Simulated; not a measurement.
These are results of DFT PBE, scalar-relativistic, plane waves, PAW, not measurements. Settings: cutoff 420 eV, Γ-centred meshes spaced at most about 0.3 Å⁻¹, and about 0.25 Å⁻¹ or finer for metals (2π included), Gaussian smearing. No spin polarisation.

All energies are static (0 K, no zero-point motion).

Problem. Order these relaxed structures of W2Cl by energy, lowest first, with the energy over the lowest of them.
A. Space group P6_3/mmc (No. 194), hexagonal, a = 3.213 Å, c = 12.301 Å. W has 3 W at 2.48 Å, 3 Cl at 2.92 Å and 6 W at 3.21 Å; Cl is surrounded by 6 W at 2.92 Å and 6 Cl at 3.21 Å.
B. Space group R-3m (No. 166), trigonal, a = 3.175 Å, c = 18.537 Å. W is surrounded by 3 W at 2.50 Å, 3 Cl at 2.90 Å and 6 W at 3.18 Å; Cl has 6 W at 2.90 Å and 6 Cl at 3.18 Å.
C. Space group P6/mmm (No. 191), hexagonal, a = 4.651 Å, c = 2.795 Å. W is surrounded by 5 W at 2.69–2.80 Å and 6 Cl at 3.03 Å; around Cl lie 2 Cl at 2.80 Å and 12 W at 3.03 Å.

Solution. B (0 meV/atom), A (36 meV/atom), C (990 meV/atom). Counting Cl atoms around W (those within 1.25 times the shortest such distance or 1.15 times the sum of covalent radii): B has W 3; A has W 3; C has W 6. All come from invented guesses. Even the lowest of the cells shown lies +0.39 eV/atom against the elements.

These runs have no spin–orbit coupling, which can matter for W. In R-3m, P6/mmm an odd number of electrons in the primitive cell allows no gap without spin; a larger cell or a magnetic state could open one. A magnetic state wasn't ruled out in cells without spin, among them R-3m, P6/mmm. Cells relaxed within their symmetry can be saddle points. Some types were kept out of the candidates beforehand, so the set may lack a known form.
